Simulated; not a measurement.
## VF2: relaxation

The input file (plane waves):

```yaml
crystal:
  lattice:
    - [4.841131, 0.0, 0.0]
    - [0.0, 4.841131, 0.0]
    - [0.0, 0.0, 3.287983]
  atoms:
    - { symbol: V, position: [0.0, 0.0, 0.0] }
    - { symbol: V, position: [0.5, 0.5, 0.5] }
    - { symbol: F, position: [0.305, 0.305, 0.0] }
    - { symbol: F, position: [0.195, 0.805, 0.5] }
    - { symbol: F, position: [0.695, 0.695, 0.0] }
    - { symbol: F, position: [0.805, 0.195, 0.5] }
  symmetry: { tolerance: 0.0003 }
kpoints:
  mp_grid: { grid: [6, 6, 9], shift: [0, 0, 0] }
magnetization:
  spin_polarized: false
scf:
  occupations: { method: fermi_dirac }
  lower_state_search: "off"
hamiltonian:
  pseudopotentials: { kind: paw }
  xc: pbe
basis:
  ecutwfc: 420
  fft_grid_basis: typed
relax:
  max_steps: 80
  cell: { p_target: 0.0 }
  f_tol: 0.03
output:
  forces: true
  stress: true
  eigenvalues: true
  bader: true
  populations: true
  elf: true
  write_potential: true
  volumetric_format: npy
  dos:
    e_range: [-12, 8]
    de: 0.05
    projected: { site_lists: { F: [F], V: [V] } }
checkpoint:
  read: saved_state
```

Run with:

```bash
dft run input.yaml --threads 2 --pin off --max-ram 3584MiB --backend cpu --events-out ev --progress --plain --runs-dir out
```

Origin of the cell: a known structure type with other elements, at an estimated volume, so it need not be a known compound.

The smearing width isn't typed, so it takes its default of 0.1 eV.

The saved state is a converged single point of the same cell.

Steps («new basis» is an SCF on plane waves selected anew at the same cell):

```tsv
step	ΔF (meV/atom)	max force component (eV/Å)	P (GPa)	volume (Å³)	SCF iterations	step was
1	0.0	0.242	-5.67	77.06	7	accepted
2	-41.5	0.250	-3.54	74.86	8	accepted
3	-102.1	0.216	-3.41	73.51	8	accepted
4	-168.9	0.054	-2.32	71.30	8	accepted
5	-219.1	0.055	-0.30	68.94	7	accepted
6	-221.8	0.137	0.32	67.51	7	accepted
7	-229.9	0.007	-0.22	68.26	7	accepted
8	-230.0	0.001	0.03	68.14	5	accepted
9	-235.7	0.001	0.81	68.14	8	new basis
10	-236.0	0.001	0.11	68.44	6	accepted
11	-236.0	0.000	0.00	68.50	5	accepted
12	-236.3	0.000	0.05	68.50	7	new basis
13	-236.2	0.000	0.00	68.52	5	accepted
14	-236.3	0.000	0.00	68.52	6	new basis
```

Step 1, with forces in eV/Å:

```xyz
6
Lattice="4.841 0.000 0.000 0.000 4.841 0.000 0.000 0.000 3.288" Properties=species:S:1:pos:R:3:forces:R:3 pbc="T T T" step=1
V     0.000    0.000    0.000    0.000    0.000    0.000
V     2.421    2.421    1.644    0.000    0.000    0.000
F     1.477    1.477    0.000   -0.242   -0.242    0.000
F     0.944    3.897    1.644    0.242   -0.242    0.000
F     3.365    3.365    0.000    0.242    0.242    0.000
F     3.897    0.944    1.644   -0.242    0.242    0.000
```

Step 2, with forces in eV/Å:

```xyz
6
Lattice="4.876 0.000 0.000 0.000 4.876 0.000 0.000 0.000 3.149" Properties=species:S:1:pos:R:3:forces:R:3 pbc="T T T" step=2
V     0.000    0.000    0.000    0.000    0.000    0.000
V     2.438    2.438    1.574    0.000    0.000    0.000
F     1.455    1.455    0.000   -0.250   -0.250    0.000
F     0.982    3.893    1.574    0.250   -0.250    0.000
F     3.420    3.420    0.000    0.250    0.250    0.000
F     3.893    0.982    1.574   -0.250    0.250    0.000
```

Step 3, with forces in eV/Å:

```xyz
6
Lattice="4.960 0.000 0.000 0.000 4.960 0.000 0.000 0.000 2.988" Properties=species:S:1:pos:R:3:forces:R:3 pbc="T T T" step=3
V     0.000    0.000    0.000    0.000    0.000    0.000
V     2.480    2.480    1.494    0.000    0.000    0.000
F     1.445    1.445    0.000   -0.216   -0.216    0.000
F     1.035    3.925    1.494    0.216   -0.216    0.000
F     3.515    3.515    0.000    0.216    0.216    0.000
F     3.925    1.035    1.494   -0.216    0.216    0.000
```

Step 4, with forces in eV/Å:

```xyz
6
Lattice="5.021 0.000 0.000 0.000 5.021 0.000 0.000 0.000 2.828" Properties=species:S:1:pos:R:3:forces:R:3 pbc="T T T" step=4
V     0.000    0.000    0.000    0.000    0.000    0.000
V     2.510    2.510    1.414    0.000    0.000    0.000
F     1.428    1.428    0.000   -0.054   -0.054    0.000
F     1.082    3.938    1.414    0.054   -0.054    0.000
F     3.593    3.593    0.000    0.054    0.054    0.000
F     3.938    1.082    1.414   -0.054    0.054    0.000
```

Step 5, with forces in eV/Å:

```xyz
6
Lattice="5.085 0.000 0.000 0.000 5.085 0.000 0.000 0.000 2.667" Properties=species:S:1:pos:R:3:forces:R:3 pbc="T T T" step=5
V     0.000    0.000    0.000    0.000    0.000    0.000
V     2.542    2.542    1.333    0.000    0.000    0.000
F     1.430    1.430    0.000   -0.055   -0.055    0.000
F     1.112    3.973    1.333    0.055   -0.055    0.000
F     3.654    3.654    0.000    0.055    0.055    0.000
F     3.973    1.112    1.333   -0.055    0.055    0.000
```

Step 6, with forces in eV/Å:

```xyz
6
Lattice="5.190 0.000 0.000 0.000 5.190 0.000 0.000 0.000 2.506" Properties=species:S:1:pos:R:3:forces:R:3 pbc="T T T" step=6
V     0.000    0.000    0.000    0.000    0.000    0.000
V     2.595    2.595    1.253    0.000    0.000    0.000
F     1.436    1.436    0.000    0.137    0.137    0.000
F     1.159    4.031    1.253   -0.137    0.137    0.000
F     3.754    3.754    0.000   -0.137   -0.137    0.000
F     4.031    1.159    1.253    0.137   -0.137    0.000
```

Step 7, with forces in eV/Å:

```xyz
6
Lattice="5.143 0.000 0.000 0.000 5.143 0.000 0.000 0.000 2.581" Properties=species:S:1:pos:R:3:forces:R:3 pbc="T T T" step=7
V     0.000    0.000    0.000    0.000    0.000    0.000
V     2.572    2.572    1.290    0.000    0.000    0.000
F     1.437    1.437    0.000    0.007    0.007    0.000
F     1.135    4.008    1.290   -0.007    0.007    0.000
F     3.707    3.707    0.000   -0.007   -0.007    0.000
F     4.008    1.135    1.290    0.007   -0.007    0.000
```

Step 9, with forces in eV/Å:

```xyz
6
Lattice="5.142 0.000 0.000 0.000 5.142 0.000 0.000 0.000 2.577" Properties=species:S:1:pos:R:3:forces:R:3 pbc="T T T" step=9
V     0.000    0.000    0.000    0.000    0.000    0.000
V     2.571    2.571    1.288    0.000    0.000    0.000
F     1.437    1.437    0.000   -0.001   -0.001    0.000
F     1.135    4.008    1.288    0.001   -0.001    0.000
F     3.706    3.706    0.000    0.001    0.001    0.000
F     4.008    1.135    1.288   -0.001    0.001    0.000
```

Step 10, with forces in eV/Å:

```xyz
6
Lattice="5.163 0.000 0.000 0.000 5.163 0.000 0.000 0.000 2.568" Properties=species:S:1:pos:R:3:forces:R:3 pbc="T T T" step=10
V     0.000    0.000    0.000    0.000    0.000    0.000
V     2.581    2.581    1.284    0.000    0.000    0.000
F     1.442    1.442    0.000    0.001    0.001    0.000
F     1.139    4.023    1.284   -0.001    0.001    0.000
F     3.721    3.721    0.000   -0.001   -0.001    0.000
F     4.023    1.139    1.284    0.001   -0.001    0.000
```

Step 14, with forces in eV/Å:

```xyz
6
Lattice="5.166 0.000 0.000 0.000 5.166 0.000 0.000 0.000 2.567" Properties=species:S:1:pos:R:3:forces:R:3 pbc="T T T" step=14
V     0.000    0.000    0.000    0.000    0.000    0.000
V     2.583    2.583    1.284    0.000    0.000    0.000
F     1.443    1.443    0.000    0.000    0.000    0.000
F     1.140    4.026    1.284    0.000    0.000    0.000
F     3.723    3.723    0.000    0.000    0.000    0.000
F     4.026    1.140    1.284    0.000    0.000    0.000
```

| Quantity | Value |
| --- | --- |
| Free energy lowered by | 236.3 meV/atom |
| Volume change | -11.08 % |
| Final pressure | 0.00 GPa |
| Relaxation steps listed | 14 |

Caveats: no spin polarisation, so a magnetic state may lie lower; the relaxation held the start's symmetry, so the end may be a saddle point.

The run took 67 s on 2 threads of AMD EPYC 7R13 Processor (Zen 3), with other jobs on the host, peak memory 0.49 GiB, from a saved density.
